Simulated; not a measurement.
**FrBr (CsCl-type structure)**

Method: PBE, scalar-relativistic; no spin polarisation; PAW, 600 eV, Γ-centred 8×8×8 mesh, 0.05 eV Gaussian smearing; PAW files: the program's generated set soft_2.

```
Fr Br
1.0
     4.47033    0.00000    0.00000
     0.00000    4.47033    0.00000
     0.00000    0.00000    4.47033
Fr Br
1 1
Direct
  0.00000 0.00000 0.00000
  0.50000 0.50000 0.50000
```

The start was a prototype's sites filled with these elements, not a measured cell.

The geometry was relaxed with PBE and stays fixed; the gap of the first row includes a band path, the others are on their meshes. A negative pressure means that the level wants a smaller cell.

```csv
level,k-mesh,gap (eV),P (GPa),rough cost (core-min)
PBE,8×8×8,3.72,0.0,–
```

Question: What do the gap and the pressure become under PBEsol (8×8×8)?

Answer: Gap 3.55 eV, pressure -1.2 GPa; cost roughly 8 core-seconds.

Question: Give the gap and the pressure for r²SCAN (8×8×8).

Answer: Gap 4.45 eV, pressure -0.6 GPa; cost roughly 14 core-seconds.

Question: Give the gap and the pressure for PBE with spin–orbit coupling (8×8×8).

Answer: Gap 3.50 eV, pressure 0.0 GPa; cost of the order of 50 core-seconds.

Question: Give the gap and the pressure for LDA (8×8×8).

Answer: Gap 3.36 eV, pressure -2.3 GPa; cost about 7 core-seconds.

**Reading the ladder.**

To first order a pressure P at this geometry moves the equilibrium volume by ΔV/V ≈ P/B0, with B0 = 11.9 GPa from PBE's equation of state: r²SCAN −0.56/11.9 = −4.7 %, about 42.6 Å³/atom; PBEsol −1.24/11.9 = −10.5 %, about 40.0 Å³/atom (from 44.67). These are estimates, not relaxations, and those over 6 % overshoot where the cell shrinks, since it stiffens.

The pressures rise from LDA over PBEsol to PBE. The gradient terms favour an uneven density and so weaken the binding; PBEsol's are smaller than PBE's, and LDA has none.

Spin–orbit coupling narrows the gap on the mesh by 0.22 eV: it mixes and splits the levels near the band edges, and the outer parts move into the gap.

Kohn–Sham gaps of semilocal functionals lie under measured ones, often by a third or more.

Pressures are a third of the stress tensor's trace; costs are rough, on shared cores.
